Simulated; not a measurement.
PbI2 built on the CdI2 prototype, relaxed with r2SCAN+rVV10. Space group P-3m1 (No. 164), trigonal; a = 4.564 Å, c = 7.048 Å in the conventional setting, 42.38 Å³ an atom. Pb is surrounded by 6 I at 3.24 Å; I is surrounded by 3 Pb at 3.24 Å.

The axes x, y and z are those of this cell:
```
CELL_PARAMETERS angstrom
4.56408 0.00000 0.00000
-2.28204 3.95261 0.00000
0.00000 0.00000 7.04751
ATOMIC_POSITIONS crystal
Pb 0.00000 0.00000 0.00000
I 0.33333 0.66667 0.26671
I 0.66667 0.33333 0.73329
```

Unstrained: With PBE the gap is 2.231 eV and direct, at A. The r2SCAN gap is direct at A: 2.626 eV. HSE06 gives a direct gap of 2.934 eV at A. Meshes: PBE 6×6×4, r2SCAN 6×6×4, HSE06 6×6×4. Strains are changes of length per length, and xy shears are angles. After each strain the atoms were relaxed again with r2SCAN+rVV10 within the symmetry that the strain leaves, so tilts or polar shifts that break it weren't tested; points keep the names that they have in the unstrained zone. (Simulation; spin polarisation is off.)

(1) Estimate what xy shear, engineering strain (angle) +5.67 % does to the gap.

Results:

(1) PBE: the gap goes from 2.231 to 2.181 eV (-0.050 eV). r2SCAN: the gap goes from 2.626 to 2.566 eV (-0.060 eV).

Spin-orbit coupling is left out; in compounds of Pb, Bi, Tl or Hg it can lower a gap by up to about 1 eV, split its edges or invert the bands.

Wall-clock times with 3 atoms in the input: PBE single point (2 runs), 4.1 to 6.8 s each on 2 to 4 threads; r2SCAN single point (2 runs), 8.8 to 13 s each on 2 to 4 threads; HSE06 single point, 7.6 min on 2 threads. They ran on Arm Neoverse N1 or Intel Xeon Platinum 8259CL (Skylake/Cascade Lake). Each time covers all that its run computed. The hosts were shared, so the times are rough. The program was a development build.
